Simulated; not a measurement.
**Structure relaxation of Cs₃Ru**

All numbers below come from DFT PBE, scalar-relativistic, plane waves, PAW. Cutoff 420 eV, Γ-centred k mesh, Gaussian smearing, no spin polarisation in the final step.

Cs₃Ru was placed on the anti-BiF3 (D0_3) structure type (Fm-3m, No. 225), with Ru in place of Bi, Cs in place of F, at a guessed volume.

```yaml
crystal:
  lattice:
    - [0.00000, 4.40209, 4.40209]
    - [4.40209, 0.00000, 4.40209]
    - [4.40209, 4.40209, 0.00000]
  atoms:
    - { symbol: Cs, position: [0.50000, 0.50000, 0.50000] }
    - { symbol: Cs, position: [0.25000, 0.25000, 0.25000] }
    - { symbol: Cs, position: [0.75000, 0.75000, 0.75000] }
    - { symbol: Ru, position: [0.00000, 0.00000, 0.00000] }
```

Cell and atoms relax at zero pressure; the relaxation can't lower the symmetry of the start.

The zero of energy is the elements' standard structures at the same level; no fitted shifts are applied.

Which crystal results?

It keeps Fm-3m (No. 225). The result has the BiF3 (D0_3) structure. Conventional cell: a = 8.877 Å. Cs on Wyckoff site b (1 atom of the primitive cell) has 8 Cs at 3.84 Å and 6 Ru at 4.44 Å; Cs on Wyckoff site c (2 atoms of the primitive cell) has 4 Cs at 3.84 Å, 4 Ru at 3.84 Å and 6 Cs at 4.44 Å; Ru has 8 Cs at 3.84 Å and 6 Cs at 4.44 Å.

```xyz
4
Lattice="0.0000 4.4386 4.4386 4.4386 0.0000 4.4386 4.4386 4.4386 0.0000" Properties=species:S:1:pos:R:3 pbc="T T T"
Cs    4.4386    4.4386    4.4386
Cs    2.2193    2.2193    2.2193
Cs    6.6579    6.6579    6.6579
Ru    0.0000    0.0000    0.0000
```

What are its volume, energy, density and gap?

The volume per atom is 43.72 Å³ and the density is 4.75 g/cm³. The energy over the elements is 1.19 eV/atom and the gap on the 10×10×10 mesh is 0 eV (a metal).

The final run used a 10×10×10 mesh on its 4-atom cell and 0.10 eV smearing. For metals, differences of a few meV/atom aren't resolved. Symmetry constrained the relaxation, so the result can be a saddle point. The steps took roughly 60 core-seconds in all.

Cost: 2 runs of about 0.96 core-minutes in all, on Arm Neoverse V1 (shared hosts).